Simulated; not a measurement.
Method: DFT PBE, scalar-relativistic, plane waves, PAW, and for the lanthanide a 4f-in-core norm-conserving potential. Settings: cutoff 660 eV, Γ-centred meshes spaced at most about 0.3 Å⁻¹, and about 0.25 Å⁻¹ or finer for metals (2π included), Gaussian smearing. No spin polarisation in the final relaxations.

These are static total energies at zero pressure.

Two forms of NdC2 were relaxed alike.

1.

Space group Cmmm (No. 65). a = 4.615 Å, b = 5.619 Å, c = 3.336 Å, α = 90.00°, β = 90.00°, γ = 90.00°
| atom | site | symmetry | x | y | z |
| --- | --- | --- | --- | --- | --- |
| Nd | 2b | mmm | 0.5000 | 0.0000 | 0.0000 |
| C | 4j | m2m | 0.5000 | 0.3850 | 0.5000 |

2.

Space group I4/mmm (No. 139). a = 3.841 Å, b = 3.841 Å, c = 6.458 Å, α = 90.00°, β = 90.00°, γ = 90.00°
```
atom  site  symmetry       x       y       z
  Nd    2a     4/mmm  0.0000  0.0000  0.0000
   C    4e       4mm  0.5000  0.5000  0.1003
```

Problem. Which is lower in energy, and by how much?

Solution. Cell 2 is lower, by 264 meV/atom. Cell 1 has space group Cmmm (No. 65), 14.4 Å³/atom and no gap on its mesh; cell 2 has the CaC2 type, space group I4/mmm (No. 139), 15.9 Å³/atom and no gap. Counting C atoms around Nd (those within 1.25 times the shortest such distance or 1.15 times the sum of covalent radii, 1.27 where that leaves under three), cell 1 has Nd 12 and cell 2 has Nd 10. Cell 1 and cell 2 both hold C–C pairs. The lower one is the more open, so pressure narrows the difference. In cell 1, Nd is surrounded by 4 C at 2.73 Å and 8 C at 2.92 Å; C has 1 C at 1.29 Å, 2 Nd at 2.73 Å, 2 C at 2.76 Å and 4 Nd at 2.92 Å. In cell 2, Nd has 2 C at 2.58 Å and 8 C at 2.79 Å; C is surrounded by 1 C at 1.30 Å, 1 Nd at 2.58 Å and 4 Nd at 2.79 Å. Both come from invented guesses. The part of the Crystallography Open Database at hand lists NdC2 in space group No. 139; sharing a group (I4/mmm) doesn't make a cell the listed structure.

In Cmmm, I4/mmm an odd number of valence electrons (the lanthanide is held trivalent, its 4f shell in the core) allows no gap without spin; another valence of the lanthanide, a larger cell or a magnetic state could open one. Cells relaxed within their symmetry can be saddle points.

The lanthanide is trivalent by construction, without f bands, f moments or other valences.

Of two of the runs behind this (PBE cell relaxation; inputs of 3 atoms), the shorter took 1.9 min of wall time and the longer 3 min, on one thread of Arm Neoverse V2. Launch command: `dft run input.yaml --threads 1 --pin off --max-ram 2560MiB --backend cpu --events-out ev --progress --plain --runs-dir out`. The hosts were shared with other jobs. The program was a development build.
